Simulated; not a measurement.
# RbLaS2 (R-3m): the equilibrium volume, part 2 of 2

Aim: the volume at which the pressure of RbLaS2 (R-3m) vanishes. The cell was built by placing the elements on the sites of a structure type; the runs don't test whether it is the stable form.

DFT PBEsol, scalar-relativistic, plane waves, PAW. Earlier steps stand in the parts before.

## (5) Results

What follows sums up all 2 parts. Changes of volume or cell count from the first structure of part 1.

| quantity | value |
| --- | --- |
| volume | 29.738 Å³/atom |
| pressure | 0.00 GPa |
| conventional cell | a = 4.268 Å, b = 4.268 Å, c = 22.621 Å, α = 90.00°, β = 90.00°, γ = 120.00° |
| gap on the mesh | 2.55 eV |

In words: From the first run shown, the volume went from 30.85 to 29.74 Å³/atom (-3.6 %) in 2 runs, where the pressure is zero within 0.01 GPa.

These are semilocal Kohn-Sham gaps, which aren't the measured quantity. Such gaps usually fall short of the measured ones.

Wall time of the runs with 4 atoms in the input: PBEsol single point, 1.2 s; PBEsol cell relaxation, 15 s. They ran on 8 threads of Arm Neoverse V2. The times give a sense of scale, and aren't a controlled comparison. The hosts were shared, and the program was a development build.
